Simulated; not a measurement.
## CsYZnS3: reading a single point

```
CELL_PARAMETERS angstrom
4.05055 0.00000 0.00000
2.02527 -7.73472 0.00000
0.00000 0.00000 -10.68995
ATOMIC_POSITIONS crystal
Cs 0.74095 0.51810 0.75000
Cs 0.25905 0.48190 0.25000
S 0.38130 0.23740 0.94220
S 0.61870 0.76260 0.44220
S 0.61870 0.76260 0.05780
S 0.38130 0.23740 0.55780
Y 0.00000 0.00000 0.00000
Y 0.00000 0.00000 0.50000
S 0.05435 0.89130 0.75000
S 0.94565 0.10870 0.25000
Zn 0.45945 0.08110 0.75000
Zn 0.54055 0.91890 0.25000
```

The numbers come from plane-wave PAW DFT: r2SCAN, no spin polarisation, 500 eV, 7×7×3 Γ-centred k points, fermi-dirac occupations (width 0.0126 eV). Nothing was relaxed.

Task: Which orbitals make up the band edges?

Result: Within 0.7 eV of the edges, the states project mainly on S p (93 %) below the gap and on Y d (72 %) above it.

Task: What do density and ELF say about some of the short contacts?

Result: S–Zn at 2.38 Å: least valence density 0.44 e/Å³ and ELF 0.33 there. Y–S at 2.80 Å: least valence density 0.25 e/Å³ and ELF 0.19 there. Cs–S at 3.53 Å: least valence density 0.08 e/Å³ and ELF 0.05 there, a closed-shell (ionic or weak) contact. Both are smooth PAW fields, read partly inside the augmentation spheres.

Task: Which atom feels the largest force, and which way?

Result: The largest is on S3 (and as large on other atoms): 0.90 eV/Å, components (0.00, 0.80, 0.42). It makes 32° with the line to a nearest neighbour, Zn11 at 2.38 Å, pointing towards it.

Task: Metal or insulator? Give the gap.

Result: The gap is 3.05 eV, indirect (the least direct gap found is 3.11 eV).

Origin: a known structure type with other elements, at an estimated volume, so it need not be a known compound.

Run time: the run behind this (12 atoms in its input) took 1.8 min of wall time on one thread (processor not recorded). The program was a development build.
